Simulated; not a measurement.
Theory: DFT PBE, scalar-relativistic, plane waves, PAW. Settings: cutoff 420 eV, Γ-centred meshes spaced at most about 0.3 Å⁻¹, and about 0.25 Å⁻¹ or finer for metals (2π included), Gaussian smearing. No spin polarisation.

These are static total energies at zero pressure.

Compare these two cells of SiB2, each relaxed at this level.

1.

```cif
data_structure
_symmetry_space_group_name_H-M 'C2/m'
_symmetry_Int_Tables_number 12
_cell_length_a 10.1466
_cell_length_b 4.8063
_cell_length_c 5.7167
_cell_angle_alpha 90.000
_cell_angle_beta 121.704
_cell_angle_gamma 90.000
_cell_volume 237.19
loop_
_atom_site_label
_atom_site_type_symbol
_atom_site_symmetry_multiplicity
_atom_site_Wyckoff_symbol
_atom_site_fract_x
_atom_site_fract_y
_atom_site_fract_z
_atom_site_occupancy
Si1 Si 8 j 0.86891 0.25269 0.72229 1
B1 B 4 i 0.70942 0.50000 0.05180 1
B2 B 8 j 0.61389 0.81422 0.89342 1
B3 B 4 i 0.52854 0.50000 0.67555 1
```

2.

```cif
data_structure
_symmetry_space_group_name_H-M 'P-3m1'
_symmetry_Int_Tables_number 164
_cell_length_a 2.9099
_cell_length_b 2.9099
_cell_length_c 3.4934
_cell_angle_alpha 90.000
_cell_angle_beta 90.000
_cell_angle_gamma 120.000
_cell_volume 25.62
loop_
_atom_site_label
_atom_site_type_symbol
_atom_site_symmetry_multiplicity
_atom_site_Wyckoff_symbol
_atom_site_fract_x
_atom_site_fract_y
_atom_site_fract_z
_atom_site_occupancy
Si1 Si 1 a 0.00000 0.00000 0.00000 1
B1 B 2 d 0.33333 0.66667 0.57652 1
```

Question: Which is lower in energy, and by how much?

Answer: Cell 1 is lower, by 19 meV/atom. Cell 1 has space group C2/m (No. 12), 9.9 Å³/atom and no gap on its mesh; cell 2 has space group P-3m1 (No. 164), 8.5 Å³/atom and no gap. Counting B atoms around Si (those within 1.25 times the shortest such distance or 1.15 times the sum of covalent radii; a plus sign parts nearer from farther groups), cell 1 has Si 4 and cell 2 has Si 6+6. Cell 1 holds Si–Si chains (shortest 2.38 Å) and B–B nets (shortest 1.77 Å); cell 2 holds B–B nets (shortest 1.76 Å). The lower one is the more open, so pressure narrows the difference. Even the lower one lies +0.44 eV/atom against the reference forms of the elements (uncorrected), so neither is stable at this level. In cell 1, Si is surrounded by 4 B at 2.13–2.20 Å and 3 Si at 2.38–2.43 Å; B on a site of symmetry m has 2 B at 1.77 Å, 3 B at 1.88–1.96 Å and 2 Si at 2.20 Å; around B on a site of symmetry 1 lie 4 B at 1.77–1.88 Å and 2 Si at 2.13–2.16 Å; 1 more site not described. In cell 2, around Si lie 6 B at 2.24 Å and 6 B at 2.62 Å; B has 3 B at 1.76 Å and 3 Si at 2.24 Å. Both come from invented guesses. The lowest form computed isn't among them: it has space group R3m (No. 160), 10.7 Å³/atom and lies 29 meV/atom below the best shown.

The k mesh leaves some 4 meV/atom of noise in the energy of each metallic cell. Cells relaxed within their symmetry can be saddle points. Some types were kept out of the candidates beforehand, so the set may lack a known form.

The preference for the C2/m cell probably reflects silicon's tendency towards directional covalent bonding. Its shortest Si–Si contacts, 2.38 Å, are close to the bond length in elemental silicon, whereas the P-3m1 cell places isolated Si between boron sheets, as a metal sits in a diboride. That role suits an electropositive atom which gives up electrons to the boron net. Silicon is close to boron in electronegativity and brings more valence electrons than a flat honeycomb net can hold in bonding states, which would explain why the sheet buckles. The Si–B contacts are long for single bonds in both cells, so neither arrangement serves the mixed bonding well.

The R3m form continues the pattern, being both more open and lower in energy, yet it too remains far above the elements. This fits the known chemistry of the system, whose compounds are boron-rich and built on icosahedra with multicentre bonding. Compression may reverse the order of the two cells, but that alone wouldn't make SiB2 a synthetic target, since it must also overcome decomposition.
